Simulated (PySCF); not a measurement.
FH, in a box:

```
CELL_PARAMETERS angstrom
10.00000 0.00000 0.00000
0.00000 10.00000 0.00000
0.00000 0.00000 10.00000
ATOMIC_POSITIONS crystal
F 0.45982 0.51435 0.48174
H 0.54139 0.49042 0.52587
```

The cell isn't the ideal one: atoms moved at random, drawn with an rms of 0.05 Å.

Base run:

```yaml
Program: PySCF 2.14.0
Functional: PBEsol0
Potentials_or_basis: def2-svp (all-electron)
k_mesh: 1 × 1 × 1
Occupations: fixed
Spin: no spin polarisation
```

Its results: gap between the frontier levels 12.38 eV.

Task: The run is repeated on the same cell with these changes: functional from PBEsol0 to BHandHLYP; dispersion from none to D4. What comes out?

Result: Gap between the frontier levels 15.29 eV.

Several settings changed at once, so the effect can't be laid on one alone.

Caveats: this is a molecule in a periodic box at the Γ point, so its band gap is the HOMO-LUMO gap; the basis of atomic orbitals isn't converged, which shifts pressures, moduli and gaps.

Timing: of two timed runs behind this (inputs of 2 atoms), the shorter needed 2.5 s of wall time and the longer 2.8 s, on 2 threads of Intel Xeon at 2.7 GHz. The hosts were shared with other jobs, which can slow a run.
